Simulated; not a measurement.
# La3InN (antiperovskite structure)

**The experiment.** The Crystallography Open Database holds a cell as deposited of cubic La3InN (space group Pm-3m), temperature not stated (2003): a = 5.128 Å, 26.96 Å³/atom.

The computed numbers are results of PBE, scalar-relativistic (no spin polarisation) in a plane-wave PAW code at 420 eV, 6×6×6 k-mesh, Gaussian smearing of 0.05 eV; PAW files: the program's generated set soft_2.

```cif
data_structure
_symmetry_space_group_name_H-M 'Pm-3m'
_symmetry_Int_Tables_number 221
_cell_length_a 5.1420
_cell_length_b 5.1420
_cell_length_c 5.1420
_cell_angle_alpha 90.000
_cell_angle_beta 90.000
_cell_angle_gamma 90.000
_cell_volume 135.95
loop_
_atom_site_label
_atom_site_type_symbol
_atom_site_symmetry_multiplicity
_atom_site_Wyckoff_symbol
_atom_site_fract_x
_atom_site_fract_y
_atom_site_fract_z
_atom_site_occupancy
La1 La 3 c 0.00000 0.50000 0.50000 1
In1 In 1 a 0.00000 0.00000 0.00000 1
N1 N 1 b 0.50000 0.50000 0.50000 1
```

The start was a prototype's sites filled with these elements; the Crystallography Open Database holds the compound in this structure.

The cell above was scaled in volume, its shape and atoms being fixed by the lattice's symmetry. Energies are counted from the cell above.

The cell is relaxed to zero pressure at this level.

```csv
V (Å³/atom),ΔE (meV/atom),P from the stress (GPa)
25.695,18.23,4.06
26.103,9.46,2.84
26.647,2.34,1.35
27.191,0.00,0.00
27.734,2.04,-1.24
28.278,8.14,-2.37
29.094,24.13,-3.88
29.910,47.29,-5.18
```

Do the energies and the pressures agree? Compare −ΔE/ΔV between neighbouring points (1 meV/Å³ = 0.1602 GPa) with the mean of their pressures.

```csv
interval (Å³/atom),−ΔE/ΔV (GPa),mean P (GPa)
25.70 to 26.10,3.4,3.5
26.10 to 26.65,2.1,2.1
26.65 to 27.19,0.7,0.7
27.19 to 27.73,-0.6,-0.6
27.73 to 28.28,-1.8,-1.8
28.28 to 29.09,-3.1,-3.1
29.09 to 29.91,-4.5,-4.5
```
They differ by 0.02 GPa at most.

What do the two routes give for V0, B0 and B0′?

A third-order Birch–Murnaghan fit of the energies: V0 = 27.20 Å³/atom, B0 = 65 GPa, B0′ = 3.4. A polynomial of P in ln V, with B = −dP/d ln V at P = 0: V0 = 27.19 Å³/atom, B0 = 65 GPa, B0′ = 3.6.

B0·V0 = 64.7 GPa × 27.20 Å³ = 10.98 eV/atom sets the scale: near the minimum ΔE ≈ ½ B0 V0 x², with x = V/V0 − 1, and a pressure of 0.6 GPa squeezes the volume by about 1 %. At the ends of the curve: x = −5.5 % predicts 16.8 meV/atom and the run gives 18.2; x = +10.0 % predicts 54.5 meV/atom and the run gives 47.3. The curve is steeper than the parabola on the compressed side and flatter on the expanded side: the bulk modulus rises with pressure.

**Against experiment.** PBE gives 5.142 Å and 27.19 Å³/atom, +0.8 % in volume (+0.3 % in length) from the database's cell. PBE usually overestimates volumes by a few per cent.

No spin–orbit coupling, a notable omission for heavy elements. The cell is a metal with an odd number of electrons, and spin polarisation wasn't tried.

Run times: 8 of the runs behind this (PBE single point; inputs of 5 atoms) took 2.3 to 18 s of wall time each (median 2.5 s), on 4 threads of Intel Xeon Platinum 8259CL (Skylake/Cascade Lake). Launch command: `dft run input.yaml --threads 4 --pin off --max-ram 8192MiB --backend cpu --events-out ev --progress --plain --runs-dir out`. The hosts were shared, and the program was a development build.
